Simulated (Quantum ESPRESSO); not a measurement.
Set up this calculation in Quantum ESPRESSO 7.5, as the native input.

```yaml
Task: single point
Functional: PBE
Potentials_or_basis: SSSP 1.3 efficiency PBE
Cutoff: 816 eV
Density_cutoff: 6531 eV
k_mesh: 9 × 9 × 9
Occupations: fermi-dirac, width 0.05 eV
Spin: no spin polarisation
Mixing_beta: 0.5
Most_SCF_iterations: 120
SCF_threshold: 4e-10 Ry
```

RuN:

```
Ru N
1.0
     0.00000    2.44744    2.44744
     2.44744    0.00000    2.44744
     2.44744    2.44744    0.00000
Ru N
1 1
Direct
  0.00000 0.00000 0.00000
  0.25000 0.25000 0.25000
```

The cell comes from a database or a generator and needn't be the stable form of this composition.

One way to write it, as run:

pw.in

```
&CONTROL
  calculation = 'scf'
  prefix = 'pwscf'
  outdir = './tmp'
  pseudo_dir = './pseudo'
  tprnfor = .true.
  tstress = .true.
  disk_io = 'nowf'
/
&SYSTEM
  ibrav = 0
  nat = 2
  ntyp = 2
  ecutwfc = 60
  ecutrho = 480
  nbnd = 17
  occupations = 'smearing'
  smearing = 'fd'
  degauss = 0.00367493
/
&ELECTRONS
  conv_thr = 4d-10
  electron_maxstep = 120
  mixing_beta = 0.5
/
ATOMIC_SPECIES
Ru   101.0700 Ru_ONCV_PBE-1.0.oncvpsp.upf
N     14.0070 N.pbe-n-radius_5.UPF
CELL_PARAMETERS angstrom
   0.0000000000    2.4474395000    2.4474395000
   2.4474395000    0.0000000000    2.4474395000
   2.4474395000    2.4474395000    0.0000000000
ATOMIC_POSITIONS crystal
Ru     0.0000000000    0.0000000000    0.0000000000
N      0.2500000000    0.2500000000    0.2500000000
K_POINTS automatic
9 9 9 0 0 0
```

Potentials or basis: SSSP 1.3 efficiency PBE.

Command:

```console
$ OMP_NUM_THREADS=1 pw.x -in pw.in > pw.out
```

Results of the run:

- Pressure: -34.8 GPa
- Band gap on the k mesh: none (metal or under the smearing width)

Caveat: the pressure on the cell as given is tens of GPa.

Wall time 19 s on 1 thread of Arm Neoverse V1 (shared host), peak memory 0.08 GiB.
